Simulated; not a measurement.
Run on YZn: DFT, PBE, all-electron LAPW, scalar-relativistic.

The cell comes from a relaxation on PAW files under the same functional, begun from a database entry that needn't be the ground state.

Command: `dft run input.yaml --threads 1 --pin off --max-ram 2048MiB --backend cpu --events-out ev --progress --plain --runs-dir out` It took 32 s on 1 thread of Arm Neoverse V1 (shared host), peak memory 0.43 GiB.

```yaml
crystal:
  lattice:
    - [3.5787391714, 0.0, 0.0]
    - [0.0, 3.5787391714, 0.0]
    - [0.0, 0.0, 3.5787391714]
  atoms:
    - { symbol: "Y", position: [0.0, 0.0, 0.0] }
    - { symbol: Zn, position: [0.5, 0.5, 0.5] }
kpoints:
  mp_grid: { grid: [12, 12, 12] }
  band_path:
    path:
      - [0.0, 0.0, 0.0]
      - [0.0, 0.5, 0.0]
      - [0.5, 0.5, 0.0]
      - [0.0, 0.0, 0.0]
      - [0.5, 0.5, 0.5]
      - [0.0, 0.5, 0.0]
      - [0.5, 0.5, 0.5]
      - [0.5, 0.5, 0.0]
    npoints: 14
scf:
  occupations: { method: fermi_dirac, width: 0.05 }
hamiltonian:
  xc: pbe
  pseudopotentials: { kind: all_electron, lapw: { basis_error: 0.0005 } }
output:
  forces: true
  stress: true
  eigenvalues: true
  populations: true
```

Output:

```
Y: projections on atomic orbitals take those of the free atom 1s2 2s2 2p6 3s2 3p6 3d10 4s2 4p6 4d1 5s2, of charge +0.00 (hamiltonian.pseudopotentials.projection_atoms)
Zn: projections on atomic orbitals take those of the free atom 1s2 2s2 2p6 3s2 3p6 3d10 4s2, of charge +0.00 (hamiltonian.pseudopotentials.projection_atoms)
LAPW: plane waves up to 7.138 Å⁻¹, error target 5.0e-4 eV per atom; small_component_spin mean_spin; Zn in spheres of 1.563 Å, 20 of its electrons in bands, Dirac shells []; Y in spheres of 1.536 Å, 27 of its electrons in bands, Dirac shells [] (how accurate: hamiltonian.pseudopotentials.lapw.basis_error, Limitations)
Engine: dft
Pseudopotentials: kind: all_electron
Pseudopotential: Y, LAPW, valence charge 27, lapw/all_electron/scalar/gaussian/Y, Koelling and Harmon's equation, gaussian nucleus
Pseudopotential: Zn, LAPW, valence charge 20, lapw/all_electron/scalar/gaussian/Zn, Koelling and Harmon's equation, gaussian nucleus
Functional definition: PBE
  parameter kappa = 0.804
  parameter beta = 0.06672455060314922
  exchange = pbe_x(kappa = kappa, mu = beta*pi^2/3)
  correlation = pbe_c(beta = beta)
Crystal: 2 atoms, lattice volume = 45.834 Å³
Basis set: ecut = 194.1059401493402 eV, 257 PW (Γ), exchange–correlation at level 2
Bands: 29, of which v1, the nominal top of the filled ones, is band 24 counted from 1 (23 counted from 0)
Symmetry: 48 space group operations
Space group: Pm-3m (ITA 221), of the structure as read, at distance tolerance 3.6e-5 Å
k-points: 84 of 1728
Non-local potential: Y, projectors of the file, none
Non-local potential: Zn, projectors of the file, none
Initial density: superposition of atomic densities (chi_scale 0.1, normalization cell, long waves kept (reshape's long-wave potential 0.00 eV rms))
Initial wavefunctions: plane waves of lowest kinetic energy (no species holds an atomic orbital)
Functional: x = pbe(κ = 0.804, μ = 0.2195149727645171), c = pbe(β = 0.06672455060314922)
iter 1 solved again at ethr=1.09e-4 eV; its pass at ethr=1.00e-1 eV (dr2=5.13e-2 eV) is discarded
SCF iter   1: F=—  HF=-140993.317981 eV  |F-HF|=—  |Δ(HF+E_count)|=         —  Δρ=1.13e-2  dr2=5.14e-2  ethr=1.09e-4  ⟨swp⟩=3.0  Hψ=15455  notcnv=0
preconditioner: auto → Kerker (q_TF=auto, 2.740 Å⁻¹)  [metal: Δε(μ)=0.014 eV  Ē_g=13.043 eV  σ=0.050 eV  W_gap=0.07  n_scr=18 (ndim 8)  ℏωp=25.1 eV  f_vac=0.000  D(μ)=2.53/eV (n_scr^D=26)]
SCF iter   2: F=—  HF=-140993.300655 eV  |F-HF|=—  |Δ(HF+E_count)|=   1.73e-2  Δρ=9.92e-3  dr2=1.03e-1  ethr=1.09e-4  ⟨swp⟩=3.0  Hψ=8248  notcnv=0
SCF iter   3: F=—  HF=-140993.093046 eV  |F-HF|=—  |Δ(HF+E_count)|=   2.08e-1  Δρ=7.52e-3  dr2=4.71e-2  ethr=1.09e-4  ⟨swp⟩=2.2  Hψ=7498  notcnv=0
SCF iter   4: F=—  HF=-140993.086388 eV  |F-HF|=—  |Δ(HF+E_count)|=         —  Δρ=3.65e-3  dr2=1.37e-2  ethr=1.00e-4  ⟨swp⟩=2.0  Hψ=6987  notcnv=0
the basis was enlarged: its passes take 132.3 KiB over the memory plan, 1 of 1 planned eigensolver slots
SCF iter   5: F=—  HF=-140993.085613 eV  |F-HF|=—  |Δ(HF+E_count)|=   7.75e-4  Δρ=1.17e-3  dr2=1.64e-3  ethr=2.91e-5  ⟨swp⟩=2.0  Hψ=7252  notcnv=0
iter 6 solved again at ethr=9.71e-8 eV; its pass at ethr=3.48e-6 eV (dr2=4.57e-5 eV) is discarded
SCF iter   6: F=—  HF=-140993.085345 eV  |F-HF|=—  |Δ(HF+E_count)|=   2.68e-4  Δρ=3.14e-4  dr2=4.57e-5  ethr=9.71e-8  ⟨swp⟩=2.0  Hψ=12228  notcnv=0
SCF iter   7: F=—  HF=-140993.085346 eV  |F-HF|=—  |Δ(HF+E_count)|=   1.52e-6  Δρ=1.30e-4  dr2=1.24e-5  ethr=9.71e-8  ⟨swp⟩=2.0  Hψ=7274  notcnv=0
SCF iter   8: F=—  HF=-140993.085347 eV  |F-HF|=—  |Δ(HF+E_count)|=   4.31e-7  Δρ=4.07e-5  dr2=1.51e-6  ethr=2.63e-8  ⟨swp⟩=2.0  Hψ=7274  notcnv=0
SCF iter   9: F=—  HF=-140993.085346 eV  |F-HF|=—  |Δ(HF+E_count)|=   7.38e-7  Δρ=1.45e-5  dr2=1.18e-7  ethr=3.22e-9  ⟨swp⟩=2.3  Hψ=7300  notcnv=0
SCF iter  10: F=-140993.085346 eV  HF=-140993.085346 eV  |F-HF|=3.52e-9  |Δ(HF+E_count)|=   1.42e-7  Δρ=6.60e-6  dr2=2.10e-8  ethr=2.52e-10  ⟨swp⟩=2.0  Hψ=7274  notcnv=0
SCF 1 converged in 10 iterations: F = -140993.085346 eV  dr2 = 2.10e-8
NSCF: frozen V_eff on 99 k-points
SCF converged after 10 iterations
Free energy (F): -140993.085346 eV
Harris-Foulkes:  -140993.085346 eV  (|F-HF|=3.52e-9)
Internal energy: -140993.065283 eV  (E = F + TS)
E sigma→0 (E₀):  -140993.075315 eV
Entropy (-TS):   -0.020062 eV (-10.031 meV/atom)
Fermi energy:    12.289316 eV
--- Per-component energies (eV) ---
  E_band       = -3601.569797
  E_kinetic    = 144772.953745
  E_xc         = -4935.041890
  E_electrostatic = -280830.977139  (all electrons and nuclei)
  E_smearing   = -0.020062  (= −TS)
  E_closure    = 0.000000  (closes the sum)
  E_atoms      = -140986.646805  (free atoms, spherical and without spin; not in F)
  Σ components = -140993.085346   (vs F -140993.085346, Δ=0.00e0)
  Basis errors (estimates in eV, not in F): energy 1.1e-4 per atom: plane waves 9.0e-5 (4.7e-5 summed), levels above the bands 5.9e-44, relativity 2.3e-8, radial functions 2.0e-5, core shells 1.4e-7; eigenvalues (radial functions only) 1.4e-6; not estimated: angular momenta, meshes, grids; target (lapw.basis_error) 5.0e-4; muffin-tin radii Zn 1.563 Å, Y 1.536 Å
--- Forces (eV/Å), atoms counted from 1 ---
  atom   1  Y     -0.00000000    -0.00000000     0.00000000
  atom   2  Zn     0.00000000     0.00000000     0.00000000
  max |Σ_I F_I| component: 2.43e-30 eV/Å
--- Stress (GPa, compression-positive) ---
       -0.017612       0.000000       0.000000
        0.000000      -0.017612       0.000000
        0.000000       0.000000      -0.017612
  P = ⅓ Tr σ = -0.0176 GPa (-0.176 kbar)
--- Band table (eV; the first three rows and the last of 84) ---
  k-point 0: bands = ["-268.8616", "-268.8616", "-268.8616", "-133.4712", "-133.4712", "-133.4691", "-133.4691", "-133.4691", "-113.6294", "-67.7787", "-67.7787", "-67.7787", "-30.4496", "-10.3104", "-10.3104", "-10.3104", "5.2886", "5.2886", "5.3147", "5.4813", "5.4813", "5.4813", "12.2651", "12.2651", "16.5117", "16.5117", "16.5117", "16.9711", "16.9711"]
  k-point 1: bands = ["-268.8616", "-268.8616", "-268.8616", "-133.4712", "-133.4712", "-133.4691", "-133.4691", "-133.4691", "-113.6294", "-67.7787", "-67.7787", "-67.7787", "-30.4481", "-10.3334", "-10.3085", "-10.3085", "5.2929", "5.3008", "5.4171", "5.4792", "5.4792", "5.4827", "12.2447", "12.2906", "15.8742", "15.8742", "16.5194", "16.6206", "17.6753"]
  k-point 2: bands = ["-268.8616", "-268.8616", "-268.8616", "-133.4712", "-133.4712", "-133.4691", "-133.4691", "-133.4691", "-113.6294", "-67.7787", "-67.7787", "-67.7787", "-30.4438", "-10.3957", "-10.3032", "-10.3032", "5.3048", "5.3331", "5.4734", "5.4734", "5.4864", "5.7187", "12.0672", "12.3627", "15.1485", "15.1485", "16.1044", "16.5405", "18.6088"]
  k-point 83: bands = ["-268.8616", "-268.8616", "-268.8616", "-133.4712", "-133.4712", "-133.4691", "-133.4691", "-133.4691", "-113.6294", "-67.7789", "-67.7789", "-67.7789", "-30.3822", "-10.5498", "-10.5498", "-10.5498", "5.3858", "5.3858", "5.3858", "5.6185", "5.6185", "10.4465", "10.4465", "10.4465", "11.8140", "17.4263", "17.4263", "17.4263", "17.9393"]
--- Löwdin populations: 2 sites ---
  site symbol       q [e]
     0      Y     39.4623
     1     Zn     29.0507
  spilling = 0.007058 (of n_electrons = 69.000000)
```

populations.tsv:

```
# site	symbol	l	j	q
# orbitals = lowdin
# n_electrons = 69.000000
# spilling = 0.007058
# projection_atom_Y: 1s2 2s2 2p6 3s2 3p6 3d10 4s2 4p6 4d1 5s2
# projection_atom_Zn: 1s2 2s2 2p6 3s2 3p6 3d10 4s2
0	Y	0_1S	-	1.999998
0	Y	0_2S	-	1.999918
0	Y	0_3S	-	1.998476
0	Y	0_4S	-	1.969334
0	Y	0_5S	-	0.929535
0	Y	1_2P	-	6.000000
0	Y	1_3P	-	5.999942
0	Y	1_4P	-	5.985994
0	Y	2_3D	-	9.999987
0	Y	2_4D	-	2.579121
1	Zn	0_1S	-	1.999988
1	Zn	0_2S	-	1.999419
1	Zn	0_3S	-	1.986033
1	Zn	0_4S	-	1.121715
1	Zn	1_2P	-	5.999996
1	Zn	1_3P	-	5.998394
1	Zn	2_3D	-	9.945166
```

Next run (cell and atoms relaxed), as changes to the input before:

```diff
   mp_grid: { grid: [12, 12, 12] }
-  band_path:
-    path:
-      - [0.0, 0.0, 0.0]
-      - [0.0, 0.5, 0.0]
-      - [0.5, 0.5, 0.0]
-      - [0.0, 0.0, 0.0]
-      - [0.5, 0.5, 0.5]
-      - [0.0, 0.5, 0.0]
-      - [0.5, 0.5, 0.5]
-      - [0.5, 0.5, 0.0]
-    npoints: 14
 scf:
   eigenvalues: true
-  populations: true
+relax:
+  f_tol: 0.005
+  max_steps: 12
+  cell: {}
```

Results part of the output:

```
basis re-selected at this cell: Δ(F+E_penalty+E_count) = +6.403e-10 eV, ΔP = +0.000 GPa vs the last step (what re-selecting the basis moved, after the strain that the cell walked since its last selection, with what the two solves' SCF thresholds leave and, on support functions, any second-order correction that the steps lacked; it is no measure of the basis error at this ecutwfc). This SCF's stress stands 1.74e-2 GPa from its target on what of the cell is left free (relax.cell.stress_tol is 5.00e-2 GPa) and its largest allowed force component is 4.86e-30 eV/Å (relax.f_tol is 5.00e-3 eV/Å): within both
SCF converged after 2 iterations
Free energy (F): -140993.085316 eV
Harris-Foulkes:  -140993.085316 eV  (|F-HF|=1.16e-10)
Internal energy: -140993.065254 eV  (E = F + TS)
E sigma→0 (E₀):  -140993.075285 eV
Entropy (-TS):   -0.020062 eV (-10.031 meV/atom)
Fermi energy:    12.289322 eV
--- Per-component energies (eV) ---
  E_band       = -3601.569610
  E_kinetic    = 144772.954015
  E_xc         = -4935.042070
  E_electrostatic = -280830.977199  (all electrons and nuclei)
  E_smearing   = -0.020062  (= −TS)
  E_closure    = 0.000000  (closes the sum)
  E_atoms      = -140986.646805  (free atoms, spherical and without spin; not in F)
  Σ components = -140993.085316   (vs F -140993.085316, Δ=0.00e0)
  Basis errors (estimates in eV, not in F): energy 1.1e-4 per atom: plane waves 9.8e-5 (5.3e-5 summed), levels above the bands 5.9e-44, relativity 2.2e-8, radial functions 1.4e-5, core shells 4.0e-7; eigenvalues (radial functions only) 5.1e-7; not estimated: angular momenta, meshes, grids; target (lapw.basis_error) 5.0e-4; muffin-tin radii Zn 1.523 Å, Y 1.483 Å
--- Forces (eV/Å), atoms counted from 1 ---
  atom   1  Y     -0.00000000    -0.00000000     0.00000000
  atom   2  Zn     0.00000000    -0.00000000     0.00000000
  max |Σ_I F_I| component: 5.52e-30 eV/Å
--- Stress (GPa, compression-positive) ---
       -0.017374       0.000000       0.000000
        0.000000      -0.017374       0.000000
        0.000000       0.000000      -0.017374
  P = ⅓ Tr σ = -0.0174 GPa (-0.174 kbar)
--- Band table (eV; the first three rows and the last of 84) ---
  k-point 0: bands = ["-268.8616", "-268.8616", "-268.8616", "-133.4712", "-133.4712", "-133.4690", "-133.4690", "-133.4690", "-113.6295", "-67.7788", "-67.7788", "-67.7788", "-30.4496", "-10.3103", "-10.3103", "-10.3103", "5.2885", "5.2885", "5.3147", "5.4812", "5.4812", "5.4812", "12.2651", "12.2651", "16.5118", "16.5118", "16.5118", "16.9711", "16.9711"]
  k-point 1: bands = ["-268.8616", "-268.8616", "-268.8616", "-133.4712", "-133.4712", "-133.4690", "-133.4690", "-133.4690", "-113.6295", "-67.7788", "-67.7788", "-67.7788", "-30.4480", "-10.3334", "-10.3084", "-10.3084", "5.2929", "5.3008", "5.4171", "5.4791", "5.4791", "5.4826", "12.2447", "12.2906", "15.8742", "15.8742", "16.5194", "16.6206", "17.6753"]
  k-point 2: bands = ["-268.8616", "-268.8616", "-268.8616", "-133.4712", "-133.4712", "-133.4690", "-133.4690", "-133.4690", "-113.6295", "-67.7788", "-67.7788", "-67.7788", "-30.4438", "-10.3957", "-10.3032", "-10.3032", "5.3047", "5.3331", "5.4733", "5.4733", "5.4863", "5.7187", "12.0672", "12.3628", "15.1485", "15.1485", "16.1044", "16.5405", "18.6088"]
  k-point 83: bands = ["-268.8616", "-268.8616", "-268.8616", "-133.4712", "-133.4712", "-133.4690", "-133.4690", "-133.4690", "-113.6295", "-67.7790", "-67.7790", "-67.7790", "-30.3821", "-10.5497", "-10.5497", "-10.5497", "5.3858", "5.3858", "5.3858", "5.6184", "5.6184", "10.4465", "10.4465", "10.4465", "11.8140", "17.4263", "17.4263", "17.4263", "17.9393"]
--- Relaxed structure (1 steps of the walk, 1 accepted, 1 SCFs on fresh bases) ---
  F+E_penalty+E_count = -140993.08531596 eV   max|allowed force component| = 4.865e-30 eV/Å   (the final SCF, on the basis selected at the relaxed cell)
  cell:  # Å, volume = 45.8343 Å³
    - [3.5787391714, 0.0, 0.0]
    - [0.0, 3.5787391714, 0.0]
    - [0.0, 0.0, 3.5787391714]
  atoms:
    - { symbol: Y, position: [0.0, 0.0, 0.0] }
    - { symbol: Zn, position: [0.49999999999999994, 0.49999999999999994, 0.49999999999999994] }
```

Next run (no relativity), as changes to the input before:

```diff
   mp_grid: { grid: [12, 12, 12] }
+  band_path:
+    path:
+      - [0.0, 0.0, 0.0]
+      - [0.0, 0.5, 0.0]
+      - [0.5, 0.5, 0.0]
+      - [0.0, 0.0, 0.0]
+      - [0.5, 0.5, 0.5]
+      - [0.0, 0.5, 0.0]
+      - [0.5, 0.5, 0.5]
+      - [0.5, 0.5, 0.0]
+    npoints: 8
 scf:
   xc: pbe
-  pseudopotentials: { kind: all_electron, lapw: { basis_error: 0.0005 } }
+  pseudopotentials:
+    kind: all_electron
+    lapw: { basis_error: 0.0005 }
+    relativity: none
 output:
   eigenvalues: true
-relax:
-  f_tol: 0.005
-  max_steps: 12
-  cell: {}
+  populations: true
```

Command: `dft run input.yaml --threads 1 --pin off --max-ram 2048MiB --backend cpu --events-out ev --progress --plain --runs-dir out` It took 28 s on 1 thread of Arm Neoverse V1, on a shared host, peak memory 0.43 GiB.

Results part of the output:

```
SCF 1 converged in 10 iterations: F = -139119.689766 eV  dr2 = 1.81e-8
NSCF: frozen V_eff on 57 k-points
SCF converged after 10 iterations
Free energy (F): -139119.689766 eV
Harris-Foulkes:  -139119.689766 eV  (|F-HF|=3.11e-9)
Internal energy: -139119.667991 eV  (E = F + TS)
E sigma→0 (E₀):  -139119.678879 eV
Entropy (-TS):   -0.021775 eV (-10.887 meV/atom)
Fermi energy:    12.300644 eV
--- Per-component energies (eV) ---
  E_band       = -3586.597633
  E_kinetic    = 139038.276159
  E_xc         = -4863.000675
  E_electrostatic = -273294.943476  (all electrons and nuclei)
  E_smearing   = -0.021775  (= −TS)
  E_closure    = 0.000000  (closes the sum)
  E_atoms      = -139113.070584  (free atoms, spherical and without spin; not in F)
  Σ components = -139119.689766   (vs F -139119.689766, Δ=0.00e0)
  Basis errors (estimates in eV, not in F): energy 1.1e-4 per atom: plane waves 8.9e-5 (4.6e-5 summed), levels above the bands 6.4e-45, relativity 0.0e0, radial functions 1.9e-5, core shells 2.4e-7; eigenvalues (radial functions only) 1.0e-6; not estimated: angular momenta, meshes, grids; target (lapw.basis_error) 5.0e-4; muffin-tin radii Zn 1.560 Å, Y 1.539 Å
--- Forces (eV/Å), atoms counted from 1 ---
  atom   1  Y     -0.00000000     0.00000000    -0.00000000
  atom   2  Zn     0.00000000     0.00000000     0.00000000
  max |Σ_I F_I| component: 8.48e-30 eV/Å
--- Stress (GPa, compression-positive) ---
        0.825790      -0.000000       0.000000
       -0.000000       0.825790       0.000000
        0.000000       0.000000       0.825790
  P = ⅓ Tr σ = 0.8258 GPa (8.258 kbar)
--- Band table (eV; the first three rows and the last of 84) ---
  k-point 0: bands = ["-265.3679", "-265.3679", "-265.3679", "-136.0844", "-136.0844", "-136.0830", "-136.0830", "-136.0830", "-109.2982", "-66.6271", "-66.6271", "-66.6271", "-28.3269", "-9.9108", "-9.9108", "-9.9108", "5.0192", "5.0192", "5.1987", "5.1987", "5.1987", "5.6356", "12.2074", "12.2074", "16.3592", "16.3592", "16.3592", "17.0950", "17.0950"]
  k-point 1: bands = ["-265.3679", "-265.3679", "-265.3679", "-136.0844", "-136.0844", "-136.0830", "-136.0830", "-136.0830", "-109.2982", "-66.6271", "-66.6271", "-66.6271", "-28.3249", "-9.9350", "-9.9088", "-9.9088", "5.0231", "5.0317", "5.1967", "5.1967", "5.1999", "5.7357", "12.1974", "12.2333", "15.8087", "15.8087", "16.3668", "16.7726", "17.7136"]
  k-point 2: bands = ["-265.3679", "-265.3679", "-265.3679", "-136.0844", "-136.0844", "-136.0830", "-136.0830", "-136.0830", "-109.2982", "-66.6272", "-66.6271", "-66.6271", "-28.3196", "-10.0003", "-9.9033", "-9.9033", "5.0338", "5.0648", "5.1915", "5.1915", "5.2034", "6.0305", "12.0639", "12.3065", "15.0982", "15.0982", "16.2618", "16.3878", "18.6358"]
  k-point 83: bands = ["-265.3679", "-265.3679", "-265.3679", "-136.0844", "-136.0844", "-136.0830", "-136.0830", "-136.0830", "-109.2982", "-66.6274", "-66.6274", "-66.6274", "-28.2422", "-10.1611", "-10.1611", "-10.1611", "5.1132", "5.1132", "5.1132", "5.3298", "5.3298", "10.4513", "10.4513", "10.4513", "12.1910", "17.5707", "17.5707", "17.5707", "17.7528"]
--- Löwdin populations: 2 sites ---
  site symbol       q [e]
     0      Y     39.4778
     1     Zn     29.0531
  spilling = 0.006798 (of n_electrons = 69.000000)
```

Next run (no relativity, cell and atoms relaxed), as changes to the input before:

```diff
   mp_grid: { grid: [12, 12, 12] }
-  band_path:
-    path:
-      - [0.0, 0.0, 0.0]
-      - [0.0, 0.5, 0.0]
-      - [0.5, 0.5, 0.0]
-      - [0.0, 0.0, 0.0]
-      - [0.5, 0.5, 0.5]
-      - [0.0, 0.5, 0.0]
-      - [0.5, 0.5, 0.5]
-      - [0.5, 0.5, 0.0]
-    npoints: 8
 scf:
   eigenvalues: true
-  populations: true
+relax:
+  f_tol: 0.005
+  max_steps: 20
+  cell: {}
```

Results part of the output:

```
basis re-selected at this cell: Δ(F+E_penalty+E_count) = -5.151e-9 eV, ΔP = +0.000 GPa vs the last step (what re-selecting the basis moved, after the strain that the cell walked since its last selection, with what the two solves' SCF thresholds leave and, on support functions, any second-order correction that the steps lacked; it is no measure of the basis error at this ecutwfc). This SCF's stress stands 5.54e-3 GPa from its target on what of the cell is left free (relax.cell.stress_tol is 5.00e-2 GPa) and its largest allowed force component is 5.26e-31 eV/Å (relax.f_tol is 5.00e-3 eV/Å): within both
SCF converged after 2 iterations
Free energy (F): -139119.691355 eV
Harris-Foulkes:  -139119.691355 eV  (|F-HF|=9.14e-9)
Internal energy: -139119.669416 eV  (E = F + TS)
E sigma→0 (E₀):  -139119.680385 eV
Entropy (-TS):   -0.021939 eV (-10.969 meV/atom)
Fermi energy:    12.100518 eV
--- Per-component energies (eV) ---
  E_band       = -3596.844284
  E_kinetic    = 139037.583739
  E_xc         = -4862.801987
  E_electrostatic = -273294.451167  (all electrons and nuclei)
  E_smearing   = -0.021939  (= −TS)
  E_closure    = 0.000000  (closes the sum)
  E_atoms      = -139113.070584  (free atoms, spherical and without spin; not in F)
  Σ components = -139119.691355   (vs F -139119.691355, Δ=0.00e0)
  Basis errors (estimates in eV, not in F): energy 1.1e-4 per atom: plane waves 9.6e-5 (5.2e-5 summed), levels above the bands 1.9e-44, relativity 0.0e0, radial functions 1.4e-5, core shells 5.7e-7; eigenvalues (radial functions only) 4.8e-7; not estimated: angular momenta, meshes, grids; target (lapw.basis_error) 5.0e-4; muffin-tin radii Zn 1.527 Å, Y 1.493 Å
--- Forces (eV/Å), atoms counted from 1 ---
[... lines left out ...]
--- Stress (GPa, compression-positive) ---
       -0.005540      -0.000000       0.000000
       -0.000000      -0.005540       0.000000
        0.000000       0.000000      -0.005540
  P = ⅓ Tr σ = -0.0055 GPa (-0.055 kbar)
--- Band table (eV; the first three rows and the last of 84) ---
  k-point 0: bands = ["-265.6231", "-265.6231", "-265.6231", "-136.3398", "-136.3398", "-136.3383", "-136.3383", "-136.3383", "-109.4836", "-66.8128", "-66.8128", "-66.8128", "-28.5691", "-10.1554", "-10.1554", "-10.1554", "4.8419", "4.8419", "5.0141", "5.0141", "5.0141", "5.4809", "12.0149", "12.0149", "16.0976", "16.0976", "16.0976", "16.8410", "16.8410"]
  k-point 1: bands = ["-265.6231", "-265.6231", "-265.6231", "-136.3398", "-136.3398", "-136.3383", "-136.3383", "-136.3383", "-109.4836", "-66.8128", "-66.8128", "-66.8128", "-28.5673", "-10.1783", "-10.1535", "-10.1535", "4.8456", "4.8539", "5.0122", "5.0122", "5.0154", "5.5796", "12.0035", "12.0407", "15.5610", "15.5610", "16.1052", "16.5173", "17.4457"]
  k-point 2: bands = ["-265.6231", "-265.6231", "-265.6231", "-136.3398", "-136.3398", "-136.3383", "-136.3383", "-136.3383", "-109.4836", "-66.8128", "-66.8128", "-66.8128", "-28.5623", "-10.2404", "-10.1482", "-10.1482", "4.8558", "4.8857", "5.0070", "5.0070", "5.0187", "5.8703", "11.8667", "12.1135", "14.8633", "14.8633", "16.0065", "16.1260", "18.3549"]
  k-point 83: bands = ["-265.6231", "-265.6231", "-265.6231", "-136.3398", "-136.3398", "-136.3383", "-136.3383", "-136.3383", "-109.4836", "-66.8130", "-66.8130", "-66.8130", "-28.4895", "-10.3942", "-10.3942", "-10.3942", "4.9296", "4.9296", "4.9296", "5.1416", "5.1416", "10.2880", "10.2880", "10.2880", "11.9588", "17.2826", "17.2826", "17.2826", "17.4642"]
--- Relaxed structure (3 steps of the walk, 3 accepted, 1 SCFs on fresh bases) ---
  F+E_penalty+E_count = -139119.69135484 eV   max|allowed force component| = 5.259e-31 eV/Å   (the final SCF, on the basis selected at the relaxed cell)
  cell:  # Å, volume = 46.4739 Å³
    - [3.5953090356069937, -8.626561209234492e-35, -1.6049416203226964e-34]
    - [-2.2067947279437077e-35, 3.5953090356069937, -3.209883240645393e-35]
    - [-9.62964972193618e-35, -3.209883240645393e-35, 3.5953090356069937]
  atoms:
    - { symbol: Y, position: [-8.969313176824527e-35, 4.4846565884120087e-35, 8.969313176824426e-36] }
    - { symbol: Zn, position: [0.49999999999999994, 0.49999999999999994, 0.49999999999999994] }
```
